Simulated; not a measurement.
Computed with an electronic-structure code, DFT PBE, scalar-relativistic, plane waves, PAW. Settings: cutoff 420 eV, Γ-centred meshes spaced at most about 0.3 Å⁻¹, and about 0.25 Å⁻¹ or finer for metals (2π included), Gaussian smearing. No spin polarisation.

Each guess is relaxed in cell and atoms at zero pressure, on a coarse mesh first where it starts far from rest and then on a converged one. The steps can't lower the symmetry of the start, but it can rise. Energies are static (0 K, no zero-point motion).

Two unrelaxed guesses for Mg3PtCl:

A.

```xyz
5
Lattice="4.7033 0.0000 0.0000 0.0000 4.7033 0.0000 0.0000 0.0000 4.7033" Properties=species:S:1:pos:R:3 pbc="T T T"
Mg    2.3517    0.0000    2.3517
Mg    0.0000    2.3517    2.3517
Mg    2.3517    2.3517    0.0000
Pt    2.3517    2.3517    2.3517
Cl    0.0000    0.0000    0.0000
```

B.

```xyz
5
Lattice="4.4752 0.0000 0.0000 0.0000 4.4752 0.0000 0.0000 0.0000 4.4752" Properties=species:S:1:pos:R:3 pbc="T T T"
Mg    0.0000    2.2376    2.2376
Mg    2.2376    0.0000    2.2376
Mg    2.2376    2.2376    0.0000
Pt    0.0000    0.0000    0.0000
Cl    2.2376    2.2376    2.2376
```

Question: Do they relax into the same structure? If not, which is lower?

Answer: No. A ends lower, by 0.48 eV/atom. A: Pm-3m at 20.8 Å³/atom → Pm-3m (antiperovskite type) at 26.1 Å³/atom; B: Pm-3m at 17.9 Å³/atom → Pm-3m (antiperovskite type) at 20.6 Å³/atom. Counting Mg or Pt atoms around Cl (for each partner element, those within 1.25 times its shortest distance or 1.15 times the sum of covalent radii, where it is the nearest in units of that sum or under 1.3; the shortest distance is added where it is long for a bond), the end of A has Cl 12 from 3.6 Å and the end of B has Cl 6. End of A. Conventional cell: a = 5.074 Å. Mg is surrounded by 2 Pt at 2.54 Å, 4 Cl at 3.59 Å and 8 Mg at 3.59 Å; around Pt lie 6 Mg at 2.54 Å; around Cl lie 12 Mg at 3.59 Å (long contacts). End of B. Conventional cell: a = 4.686 Å. Mg is surrounded by 2 Cl at 2.34 Å, 4 Pt at 3.31 Å and 8 Mg at 3.31 Å; Pt has 12 Mg at 3.31 Å; Cl is surrounded by 6 Mg at 2.34 Å.

Ends held by symmetry can be saddle points. Spin–orbit coupling, which can matter for Pt, is left out. A magnetic state wasn't ruled out in cells without spin, among them Pm-3m at 26.1 Å³/atom, Pm-3m at 20.6 Å³/atom.
